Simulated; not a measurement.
All numbers below come from an electronic-structure code, DFT PBE, scalar-relativistic, plane waves, PAW. All cells share a 420 eV cutoff and Γ-centred k meshes spaced at most about 0.3 Å⁻¹ (about 0.25 or finer for metals, 2π included). No spin polarisation.

Energies over the elements count from the elements' standard structures at the same level, with no fitted energy shifts.

These are static total energies at zero pressure. Only the structures computed here compete, so a lower one can exist. The reference form of Se is held partly by dispersion forces, which this level lacks.

A search for Cd₂Se₃ gave 8 distinct relaxed structures. Coordination counts Se atoms around Cd (those within 1.25 times the shortest such distance or 1.15 times the sum of covalent radii, 1.27 where that leaves under three). Cells relaxed within their symmetry can be saddle points.

Question: Which structure of Cd₂Se₃ came out lowest?

Answer: The one with space group R-3m (No. 166), reached from: random cell. It has a = 4.258 Å, c = 24.875 Å, 26.0 Å³/atom, no gap on the mesh. Cd has 3 Se at 2.78 Å and 3 Se at 2.95 Å; Se on a site of symmetry 3m has 1 Se at 2.41 Å and 3 Cd at 2.78 Å; around Se on a site of symmetry -3m lie 6 Cd at 2.95 Å. Its energy over the elements is −0.35 eV/atom. A negative formation energy is needed for stability but isn't enough: competing phases decide. An observed structure of this formula, if there is one, may be missing.

```yaml
crystal:
  lattice:
    - [2.12907, 1.22922, 8.29162]
    - [-2.12907, 1.22922, 8.29162]
    - [0.00000, -2.45843, 8.29162]
  atoms:
    - { symbol: Cd, position: [0.23252, 0.23252, 0.23252] }
    - { symbol: Cd, position: [0.76748, 0.76748, 0.76748] }
    - { symbol: Se, position: [0.95157, 0.95157, 0.95157] }
    - { symbol: Se, position: [0.04843, 0.04843, 0.04843] }
    - { symbol: Se, position: [0.50000, 0.50000, 0.50000] }
```

Question: How much higher is the P-3m1 structure with 24.3 Å³/atom and coordination Cd 6 (reached from: Tb2O3 type (P-3m1))?

Answer: 177 meV/atom. It has no gap on its mesh.

Question: How much higher is the Pn-3m structure with 28.3 Å³/atom and coordination Cd 6 (reached from: Mg3P2 type (Pn-3m))?

Answer: 221 meV/atom. It has no gap on its mesh.

Some types were kept out of the candidates beforehand, so the set may lack a known form.
